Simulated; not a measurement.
**zircon-structured CeSiO4**

Computed with an electronic-structure code (plane waves, PAW, 500 eV cutoff): r²SCAN, scalar-relativistic, no spin polarisation, 4×4×4 k-mesh, Gaussian smearing of 0.05 eV; PAW files: the program's generated set soft_2.

```
Si Ce O
1.0
    -3.49710    3.49710    3.11773
     3.49710   -3.49710    3.11773
     3.49710    3.49710   -3.11773
Si Ce O
2 2 8
Direct
  0.50000 0.50000 0.00000
  0.25000 0.75000 0.50000
  0.75000 0.25000 0.50000
  0.00000 0.00000 0.00000
  0.15287 0.33162 0.82125
  0.59713 0.91838 0.67875
  0.23962 0.91838 0.32125
  0.51038 0.33162 0.17875
  0.66838 0.84713 0.17875
  0.08162 0.76038 0.67875
  0.08162 0.40287 0.32125
  0.66838 0.48962 0.82125
```

The start was a prototype's sites filled with these elements; the Crystallography Open Database holds the compound in this structure.

**Question.** Which orbitals make up the states within about 0.6 eV of each band edge?

**Answer.** Valence edge: O 2p 92 %. Conduction edge: Ce 4f 94 %. Shares are among the projected shells; the gap is 1.85 eV.

Density of states (tetrahedra, averaged over 0.5 eV; states/eV per cell of 12 atoms; energy in eV from the Fermi level; projections on Löwdin-orthogonalised atomic orbitals, summed over sites):

```tsv
E	total	O 2p	Ce 4f	Ce 5d	Si 3p	O 2s
-7.60	0.1	0.1	0.0	0.0	0.0	0.0
-7.10	2.6	1.7	0.0	0.3	0.0	0.2
-6.60	3.7	2.3	0.0	0.2	0.0	0.4
-6.10	1.6	1.0	0.0	0.0	0.0	0.2
-5.60	2.0	1.4	0.0	0.3	0.2	0.0
-5.10	8.7	6.1	0.1	0.8	1.0	0.3
-4.60	8.8	6.5	0.2	0.5	1.0	0.3
-4.10	5.3	4.0	0.1	0.4	0.5	0.1
-3.60	9.1	7.5	0.2	0.9	0.1	0.1
-3.10	9.4	7.9	0.3	0.8	0.1	0.1
-2.60	11.9	10.2	0.5	0.6	0.1	0.0
-2.10	14.8	13.1	0.7	0.4	0.1	0.0
-1.60	11.4	10.2	0.7	0.2	0.1	0.0
-1.10	6.7	6.1	0.4	0.0	0.0	0.0
-0.60	0.0	0.0	0.0	0.0	0.0	0.0
-0.10	0.0	0.0	0.0	0.0	0.0	0.0
0.40	0.0	0.0	0.0	0.0	0.0	0.0
0.90	23.6	0.6	22.8	0.1	0.0	0.0
1.40	32.4	2.2	29.5	0.2	0.1	0.1
1.90	0.0	0.0	0.0	0.0	0.0	0.0
2.40	0.0	0.0	0.0	0.0	0.0	0.0
2.90	0.0	0.0	0.0	0.0	0.0	0.0
3.40	0.0	0.0	0.0	0.0	0.0	0.0
3.90	0.0	0.0	0.0	0.0	0.0	0.0
4.40	0.0	0.0	0.0	0.0	0.0	0.0
4.90	0.0	0.0	0.0	0.0	0.0	0.0
5.40	0.0	0.0	0.0	0.0	0.0	0.0
5.90	2.7	0.3	0.0	2.0	0.2	0.0
```

The gap runs from the anion's p states to empty Ce levels; semilocal functionals put empty 4f levels too low, so the gap to them is too small.

Spin–orbit coupling, which matters for such heavy elements, is left out.

Cost: the r2SCAN single point behind this (12 atoms in its input) needed 39 s on 4 threads of Arm Neoverse V1, with a peak memory of 1.2 GiB. Launch command: `dft run input.yaml --threads 4 --pin off --max-ram 8192MiB --backend cpu --events-out ev --progress --plain --runs-dir out`. The host was shared, so the time is rough. The program was a development build.
